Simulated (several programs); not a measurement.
**What each method gives for WTe2 (2H monolayer)**

WTe2 (2H monolayer), relaxed with r2SCAN in the unnamed code, was computed with several methods. The sheet's in-plane cell has a = 3.560 Å, b = 3.560 Å (γ = 120.0°), and its outermost atoms lie 3.59 Å apart along the normal. W has 6 Te at 2.73 Å; Te has 3 W at 2.73 Å. Spin-unpolarised throughout; all numbers are computed.

```xyz
3
Lattice="3.5604 0.0000 0.0000 -1.7802 3.0834 0.0000 0.0000 0.0000 31.6987" Properties=species:S:1:pos:R:3 pbc="T T F"
W     0.0000    2.0556    9.0000
Te    1.7802    1.0278   10.7926
Te    1.7802    1.0278    7.2074
```
The sheet repeats along a and b alone.

Gaps and times are for a single point on this cell. Times are rough, from shared hosts (AMD EPYC 7R13 Processor; Arm Neoverse V2; NVIDIA H100 80GB HBM3), and each method has its own mesh and cell size. PM6 (MOPAC), PM7 (MOPAC), GFN1-xTB (tblite), GFN2-xTB (tblite) treat a cluster of cells at its zone centre, which samples few k points: where these miss a band edge, the gap comes out too large for that reason alone. Gaps from k meshes are read at a limited set of points (mesh, symmetry points, PBE's band edges), so each method's own least gap may be somewhat smaller. xTB and the PM methods were fitted mostly to molecules, and can miss a solid's gap by electronvolts. Minimal bases can be far off for gaps. Times of the plane-wave ladder aren't listed, since it ran on unlike processors and cards. GLLB-SC's gap includes the derivative discontinuity. d marks a direct gap, i an indirect one (no mark: not told apart), a dash a value that wasn't computed or didn't pass its checks.

```json
{"method": "PM7 (MOPAC)", "kind": "semi-empirical", "gap (eV)": "3.86", "atoms computed": "cluster", "processor time": "–"}
{"method": "GFN1-xTB (tblite)", "kind": "tight binding", "gap (eV)": "1.40", "atoms computed": "cluster", "processor time": "–"}
{"method": "GFN2-xTB (tblite)", "kind": "tight binding", "gap (eV)": "0.63", "atoms computed": "cluster", "processor time": "–"}
{"method": "light PBE (260 eV and a coarse mesh)", "kind": "light plane-wave", "gap (eV)": "1.02 d", "atoms computed": "3", "processor time": "4.5 s"}
{"method": "PBE+SOC", "kind": "semilocal", "gap (eV)": "0.71 d", "atoms computed": "3", "processor time": "–"}
{"method": "PBE/single zeta (GPAW)", "kind": "small basis", "gap (eV)": "1.12 d", "atoms computed": "3", "processor time": "–"}
{"method": "LDA", "kind": "semilocal", "gap (eV)": "1.01 d", "atoms computed": "3", "processor time": "–"}
{"method": "PBE", "kind": "semilocal", "gap (eV)": "1.02 d", "atoms computed": "3", "processor time": "–"}
{"method": "HSE06", "kind": "hybrid", "gap (eV)": "1.42 d", "atoms computed": "3", "processor time": "–"}
{"method": "PM6 (MOPAC)", "kind": "semi-empirical", "gap (eV)": "2.73", "atoms computed": "cluster", "processor time": "–"}
{"method": "PBE0", "kind": "hybrid", "gap (eV)": "2.05 d", "atoms computed": "3", "processor time": "–"}
{"method": "LC-ωPBE", "kind": "hybrid", "gap (eV)": "5.01 d", "atoms computed": "3", "processor time": "–"}
{"method": "r2SCAN0", "kind": "hybrid", "gap (eV)": "2.10 d", "atoms computed": "3", "processor time": "–"}
{"method": "HSE06+SOC", "kind": "hybrid", "gap (eV)": "1.02 d", "atoms computed": "3", "processor time": "–"}
{"method": "r2SCAN", "kind": "semilocal", "gap (eV)": "1.11 d", "atoms computed": "3", "processor time": "–"}
{"method": "GLLB-SC (GPAW)", "kind": "model potential", "gap (eV)": "1.39", "atoms computed": "3", "processor time": "–"}
```

Against HSE06 (1.42 eV) and with closed or daggered gaps left aside, the nearest gap at the points sampled is that of GFN1-xTB (tblite) (-0.02 eV) and the farthest that of LC-ωPBE (+3.59 eV). HSE06 is only a yardstick of convenience, and nearness to it can be luck.

Only the rows marked +SOC include spin-orbit coupling.
